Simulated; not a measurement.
# Two states of YbN

```yaml
crystal:
  lattice:
    - [3.21515, 0.00000, 0.00000]
    - [0.01028, -3.23874, 0.00000]
    - [0.00000, 0.00000, 17.04122]
  atoms:
    - { symbol: Yb, position: [0.25329, 0.76496, 0.49879] }
    - { symbol: N, position: [0.74871, 0.26115, 0.50121] }
```

The numbers come from plane-wave PAW DFT: r2SCAN, with U_eff = 5.23 eV on Yb f (all-electron-ortho-atomic projectors), dipole correction along c with an applied field of 0.196 V/Å, 500 eV, 6×6×1 (shifted by 0.5, 0, 0 steps) k points, gaussian occupations (width 0.0213 eV). Nothing was relaxed.

State A: Yb1 up (collinear spin). State B: no moments (no spin polarisation).

**Question.** Compare the two self-consistent states.

**Answer.** State A is lower by 400.1 meV an atom at zero smearing.

| state | free energy (meV/atom) | largest moment in a small sphere (μB) | net moment (μB/cell) | gap on mesh (eV) | pressure (GPa) | largest force (eV/Å) |
| --- | --- | --- | --- | --- | --- | --- |
| A | 0.0 | 0.96 | 1.00 | 0.40 | -0.4 | 0.28 |
| B | 399.9 | 0.00 | 0.00 | metal | 0.5 | 0.28 |

Origin: a slab in vacuum, so it need not be a known compound. Caveats: the exchange-correlation potential is rough where the density is thin; an odd or shifted mesh can miss the band edges, so this level's true gap may be smaller; stress is the mean over slab and vacuum; odd electron count without spin polarisation, so a magnetic state may lie lower; the k mesh is coarse if the cell is a metal.

Timing: of two timed runs behind this (inputs of 2 atoms), the shorter took 66 s of wall time and the longer 90 s, on one thread (processor not recorded). Launch command: `dft run input.yaml --threads 1 --pin off --max-ram 2560MiB --backend cpu --events-out ev --progress --plain --runs-dir out`. The program was a development build.
